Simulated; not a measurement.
Level of theory: DFT PBE, scalar-relativistic, plane waves, PAW, and for the lanthanide a 4f-in-core norm-conserving potential. All cells share a 690 eV cutoff and Γ-centred k meshes spaced at most about 0.3 Å⁻¹ (about 0.25 or finer for metals, 2π included). No spin polarisation.

These are static total energies at zero pressure.

Problem. Order these relaxed structures of TmF₄ by energy, lowest first, with the energy over the lowest of them.
1.

```
Tm F
1.0
     0.00000    4.49051    4.49051
     4.49051    0.00000    4.49051
     4.49051    4.49051    0.00000
Tm F
1 4
Direct
  0.00000 0.00000 0.00000
  0.87064 0.38809 0.87064
  0.87064 0.87064 0.38809
  0.87064 0.87064 0.87064
  0.38809 0.87064 0.87064
```

2.

```
Tm F
1.0
     3.78093    0.00000    0.00000
    -1.89047    3.27438    0.00000
     0.00000    0.00000    6.42623
Tm F
1 4
Direct
  0.00000 0.00000 0.00000
  0.33333 0.66667 0.18175
  0.33333 0.66667 0.81825
  0.66667 0.33333 0.81825
  0.66667 0.33333 0.18175
```

3.

```
Tm F
1.0
     6.42840    0.00000    0.00000
     0.00000    6.42840    0.00000
     0.00000    0.00000    7.68689
Tm F
1 4
Direct
  0.00000 0.00000 0.00000
  0.31441 0.00000 0.00000
  0.68559 0.00000 0.00000
  0.00000 0.31441 0.00000
  0.00000 0.68559 0.00000
```

Solution. 1 (0 meV/atom), 2 (22 meV/atom), 3 (175 meV/atom). Forms: cell 1 F-43m; cell 2 P6/mmm; cell 3 P4/mmm. Counting F atoms around Tm (those within 1.25 times the shortest such distance or 1.15 times the sum of covalent radii, 1.27 where that leaves under three): cell 1 has Tm 4; cell 2 has Tm 12; cell 3 has Tm 4. All come from invented guesses. The lowest form computed isn't among them: it has space group Im-3m (No. 229), 13.8 Å³/atom and lies 0.45 eV/atom below the best shown.

For metals, differences of a few meV/atom aren't resolved. Weakly bound directions are ill-defined at this level, which has no dispersion term (F-43m, P6/mmm, P4/mmm), and this can change margins and order among such cells. In F-43m, P6/mmm, P4/mmm an odd number of valence electrons (the lanthanide is held trivalent, its 4f shell in the core) allows no gap without spin; another valence of the lanthanide, a larger cell or a magnetic state could open one. A magnetic state wasn't ruled out in cells without spin, among them F-43m, P6/mmm, P4/mmm. Cells relaxed within their symmetry can be saddle points. Some structure types and database cells were kept out of the candidates from the start, so a known form may be missing.

The lanthanide is trivalent by construction, without f bands, f moments or other valences.
